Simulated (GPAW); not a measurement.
# TiAs (Cmmm) in GPAW: single point with PBE

Aim: the single point of TiAs with PBE.

Everything below comes from runs of GPAW 26.7.0. Logs are shortened: lines on timing, memory, paths and dates and some standing lists are left out, and cuts for length are marked. The log counts tension as positive stress, the text compression.

## (1) The crystal as given

Symmetry: Cmmm, No. 65, orthorhombic system. The conventional cell has a = 3.654 Å, b = 4.856 Å, c = 3.542 Å, α = 90.00°, β = 90.00°, γ = 90.00°. Ti (site symmetry mmm) has 4 As at 2.54 Å as nearest neighbours. Around As (site symmetry mmm) lie 4 Ti at 2.54 Å.

The cell was built by a generator and needn't be a form met in nature.

## (2) Single point, PBE

File run.py:

```python
from ase.io import read
from gpaw import PW
from gpaw.dft import DFT

atoms = read('TiAs.cif')

dft = DFT(atoms,
          mode=PW(600),
          xc='PBE',
          kpts={'size': (9, 9, 8), 'gamma': True},
          occupations={'name': 'fermi-dirac', 'width': 0.05},
          nbands=19,
          convergence={'density': 1e-05, 'energy': 1e-05},
          maxiter=150,
          txt='gpaw.txt')
print(f'Energy: {dft.calculate_energy():.6f} eV')
print('Forces (eV/A):')
print(dft.calculate_forces().round(4))
print('Stress (eV/A^3):', dft.calculate_stress().round(6))
dft.write_gpw_file('gs.gpw')
```

File TiAs.cif:

```cif
data_TiAs
_cell_length_a 3.03866147
_cell_length_b 3.03866147
_cell_length_c 3.54223000
_cell_angle_alpha 90.00000000
_cell_angle_beta 90.00000000
_cell_angle_gamma 106.08695941
_space_group_name_H-M_alt 'P1'
_space_group_name_Hall 'P 1'
_space_group_IT_number 1
loop_
_space_group_symop_operation_xyz
'x,y,z'
loop_
_atom_site_label
_atom_site_type_symbol
_atom_site_symmetry_multiplicity
_atom_site_Wyckoff_symbol
_atom_site_fract_x
_atom_site_fract_y
_atom_site_fract_z
_atom_site_occupancy
Ti1 Ti 1 a 0.0000000000 0.0000000000 0.0000000000 1
As1 As 1 a 0.5000000000 0.5000000000 0.5000000000 1
```

Potentials or basis: GPAW PAW data sets (gpaw-data 1.2.1), pw.

Command:

```console
> OMP_NUM_THREADS=1 python run.py
```

gpaw.txt:

```text
Diagonalizing LCAO Hamiltonian
Converting LCAO to pw mode

           As

       Ti

Atoms  # Å, Bohr magnetons
|   | symbol |        x |        y |        z |    initial magnetic moments |
|---|--------|----------|----------|----------|-----------------------------|
| 0 |     Ti | 0.000000 | 0.000000 | 0.000000 | ( 0.0000,  0.0000,  0.0000) |
| 1 |     As | 1.098330 | 1.459837 | 1.771115 | ( 0.0000,  0.0000,  0.0000) |

Unit cell  # Å
| periodic |         x |        y |        z |  lengths |     angles |
|----------|-----------|----------|----------|----------|------------|
|      yes |  3.038661 | 0.000000 | 0.000000 | 3.038661 |  90.000000 |
|      yes | -0.842001 | 2.919674 | 0.000000 | 3.038661 |  90.000000 |
|      yes |  0.000000 | 0.000000 | 3.542230 | 3.542230 | 106.086959 |

Number of symmetries: 8
Symmetry operations  # r_c * U_cc + t_c -> r_c
|   | kind |            matrix            |
|---|------|------------------------------|
| 0 |  E   |  1, 0, 0,  0, 1, 0,  0, 0, 1 |
| 1 |  σ   |  1, 0, 0,  0, 1, 0,  0, 0,-1 |
| 2 |  σ   |  0, 1, 0,  1, 0, 0,  0, 0, 1 |
| 3 |  C2  |  0, 1, 0,  1, 0, 0,  0, 0,-1 |
| 4 |  σ   |  0,-1, 0, -1, 0, 0,  0, 0, 1 |
| 5 |  C2  |  0,-1, 0, -1, 0, 0,  0, 0,-1 |
| 6 |  C2  | -1, 0, 0,  0,-1, 0,  0, 0, 1 |
| 7 |  i   | -1, 0, 0,  0,-1, 0,  0, 0,-1 |

BZ-sampling:
  Number of BZ points: 648
  Number of IBZ points: 125

  Monkhorst-Pack size: [9, 9, 8]
  Monkhorst-Pack shift: [0.0, 0.0, 0.0625]

K-points  # in reciprocal-cell coordinates
|     |                                coordinates |     weight |
|-----|--------------------------------------------|------------|
|   0 | (  0.00000000,   0.00000000,   0.00000000) | 0.00154321 |
|   1 | (  0.00000000,   0.00000000,   0.12500000) | 0.00308642 |
|   2 | (  0.00000000,   0.00000000,   0.25000000) | 0.00308642 |
|   3 | (  0.00000000,   0.00000000,   0.37500000) | 0.00308642 |
|   4 | (  0.00000000,   0.00000000,   0.50000000) | 0.00154321 |
|   5 | (  0.11111111,  -0.11111111,   0.00000000) | 0.00308642 |
|   6 | (  0.11111111,  -0.11111111,   0.12500000) | 0.00617284 |
|   7 | (  0.11111111,  -0.11111111,   0.25000000) | 0.00617284 |
|   8 | (  0.11111111,  -0.11111111,   0.37500000) | 0.00617284 |
|   9 | (  0.11111111,  -0.11111111,   0.50000000) | 0.00308642 |
| ... |                                            |            |
| 124 | (  0.44444444,   0.44444444,   0.50000000) | 0.00308642 |

Plane wave coefficients: 1073
Cutoff: 600.0 eV

Spin-components: 1 (collinear spins)
Bands:           19
Projectors:      11
Spin-degeneracy: 2
Datatype:        complex128

Parallelization:
  kpt:    1
  domain: 1
  band:   1

Density:
  Valence electrons: 17.0
  Components: 1
  Grid points: [18 18 21]
  Charge: 0.0  # |e|

Potential:
  Grid points: [18 18 21]

species:
  Ti:
    name:    Titanium
    Z:       22.0
    valence: 12
    core:    10
    charge:  0.0  # [|e|]
    compensation charges:
      type: gauss
      rc: 0.38  # [Å]
      lmax: 2
    cutoffs:
      filter: 2.23  # [Å]
      core: 1.02  # [Å]
    projectors
    | kind |    occ | energy [eV] | rcut [Å] |
    |------|--------|-------------|----------|
    |   3s |  2.000 |     -62.623 |    1.270 |
    |   4s |  2.000 |      -4.466 |    1.270 |
    |   3p |  6.000 |     -38.862 |    1.058 |
    |   4p |  0.000 |      -1.466 |    1.058 |
    |   3d |  2.000 |      -4.258 |    1.058 |
    |    d |        |      22.953 |    1.058 |

    Using partial waves for Ti as LCAO basis

  As:
    name:    Arsenic
    Z:       33.0
    valence: 5
    core:    28
    charge:  0.0  # [|e|]
    compensation charges:
      type: gauss
      rc: 0.33  # [Å]
      lmax: 2
    cutoffs:
      filter: 1.87  # [Å]
      core: 2.96  # [Å]
    projectors
    | kind |    occ | energy [eV] | rcut [Å] |
    |------|--------|-------------|----------|
    |   4s |  2.000 |     -14.487 |    1.058 |
    |   4p |  3.000 |      -5.196 |    1.058 |
    |    s |        |      12.725 |    1.058 |
    |    p |        |      22.016 |    1.058 |
    |    d |        |       0.000 |    1.058 |

    Using partial waves for As as LCAO basis

Reference energy: -84726.987882  # eV

eigensolver:
  PPCG
  Converge bands: occupied
  niter=2

density mixing:
  MSR1-Mixer
  Pratt-step length: 0.05
  Maximum mixing coefficient: 0.75
  Old densities: 10
  SVD Regularization: 0.005
  Good broyden scale: 1.0
  Trust region scale: 1.0
  Backstep threshold: 4.0
  History deletion threshold: 6.0
  Fourier metric: weight=20.0, sigma=0.015

occupation numbers:
  Fermi-Dirac:
    width: 0.0500  # eV

poisson solver:
  ecut: 4800.0  # eV

xc functional:
  name: PBE with 2 nearest neighbor stencil

convergence criteria:
- Maximum integral of absolute [dens]ity change: 1e-05 electrons / valence electron
- Maximum [total energy] change in last 3 cyles: 1e-05 eV / valence electron
- Maximum integral of absolute [eigenst]ate change: 4e-08 eV^2 / valence electron
maximum number of iterations: 150

SCF iterations
|iter     | |      energy | eigst |  dens |
|---------|-|-------------|-------|-------|
|iter:   1| |  -12.595978 | +0.17 |       |
|iter:   2| |  -12.575441 | -3.02 | -1.31 |
|iter:   3| |  -12.499236 | -2.43 | -1.35 |
|iter:   4| |  -12.499124 | -3.05 | -1.84 |
|iter:   5| |  -12.497814 | -3.71 | -2.24 |
|iter:   6| |  -12.497973 | -4.40 | -2.53 |
|iter:   7| |  -12.497980c| -5.94 | -3.35 |
|iter:   8| |  -12.497981c| -7.48c| -4.14 |
|iter:   9| |  -12.497981c| -7.57c| -4.68 |
|iter:  10| |  -12.497981c| -8.32c| -5.58c|
SCF steps: 10
Energy contributions relative to reference atoms: (reference = -84726.987882)

Energy contributions:
  Kinetic:          23.003312
  Coulomb:         -20.089586
  Zero:             -0.051654
  External:          0.000000
  Xc:              -15.353907
  Entropy:          -0.012289
  Spinorbit:         0.000000
  ----------------------------
  Free energy:     -12.504125
  Extrapolated:    -12.497981

Forces  # eV/Ang
|       x |       y |       z |
|---------|---------|---------|
| 0.00000 | 0.00000 | 0.00000 |  # Ti   0
| 0.00000 | 0.00000 | 0.00000 |  # As   1

Stress tensor  # eV/Ang^3
|         x |         y |         z |
|-----------|-----------|-----------|
| -0.042325 |  0.000924 |  0.000000 |
|  0.000924 | -0.041792 |  0.000000 |
|  0.000000 |  0.000000 | -0.040045 |

Writing to gs.gpw (mode='')

  __  _  _
 | _ |_)|_||  |
 |__||  | ||/\| - 26.7.0

Input parameters:
  mode=PW(ecut=600.0),
  convergence={'density': 1e-05, 'energy': 1e-05},
  kpts=MonkhorstPack(size=(9, 9, 8), gamma=True),
  maxiter=150,
  nbands=19,
  occupations=Occupations(name='fermi-dirac', width=0.05),
  xc=XC(name='PBE')
# Writing to gs.gpw (mode='')
```

It took 40 s on 1 thread of Arm Neoverse V2, shared host; peak memory 0.2 GiB.

Results:

```
Free energy            : -12.5041 eV
Pressure               : 6.6 GPa
Band gap on the k mesh : none (metal or under the smearing width)
```

Levels at points of the mesh, in eV from the Fermi level:
```csv
k point,band 5,band 6,band 7,band 8,band 9,band 10,band 11,band 12,band 13,band 14
"(0.00, 0.00, 0.00)",-14.18,-2.24,-1.97,-1.08,0.80,1.14,1.22,1.76,2.45,5.46
"(0.00, 0.00, 0.50)",-12.87,-7.34,-1.94,-0.70,0.78,0.90,1.57,3.92,6.55,7.78
```

## (3) The reference run

An earlier run on the cell as given: functional PBE; potentials or basis GPAW PAW data sets (gpaw-data 1.2.1); cutoff 600 eV; basis pw; k mesh 9 × 9 × 8; occupations fermi-dirac, width 0.05 eV; no spin polarisation.

* Pressure: 6.6 GPa
* Band gap on the k mesh: none (metal or under the smearing width)
